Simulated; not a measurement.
This input for CrB-type ZrNi was spoiled on purpose:

```yaml
crystal:
  lattice:
    - [1.646566802, -5.0082617189, 0.0]
    - [1.646566802, 5.0082617189, 0.0]
    - [0.0, 0.0, 4.0743364537]
  atoms:
    - { symbol: Zr, position: [0.86127373, 0.13872627, 0.25], spin: 2.0 }
    - { symbol: Zr, position: [0.13872627, 0.86127373, 0.75] }
    - { symbol: Ni, position: [0.5832782707, 0.4167217293, 0.25], spin: 0.8 }
    - { symbol: Ni, position: [0.4167217293, 0.5832782707, 0.75], spin: 0.8 }
basis:
  ecutwfc: 420
  ecutrho_ratio: 4
kpoints:
  mp_grid: { grid: [10, 10, 10] }
hamiltonian:
  xc: pbe
scf:
  occupations: { method: gaussian, width: 0.05 }
  max_iter: 60
output:
  forces: true
  stress: true
```

Launched as:
```sh
dft run input.yaml --threads 2 --pin off --max-ram 2662MiB --backend cpu --events-out ev --progress --plain --runs-dir out
```

Q: What is wrong with it?

A: A moment without spin polarisation. Against the sound input: magnetization: {"spin_polarized": true} → null; crystal.atoms[0].spin: 2.0 (the cap on iterations is only a precaution).

What the program printed:

```
Error: inconsistent input (magnetization.spin_polarized): false but per-atom `spin:`, `per_species`, `initial_magnetization`, `magnetic_field`, or `spin_locking` is set
```

The input was refused before any iteration. Cost: 0.04 s on 2 threads of Intel(R) Xeon(R) Platinum 8175M CPU @ 2.50GHz (Skylake/Cascade Lake) (shared host), peak memory 0.042 GiB. The run before the change (PBE, 420 eV, 10×10×10 mesh) gave:

```tsv
run	P (GPa)	gap on the mesh (eV)	cell moment (μB)	largest force component (eV/Å)
sound	0.0	metal	0.00	0.002
```

The start was a prototype's sites filled with these elements; the Crystallography Open Database holds the compound in this structure.
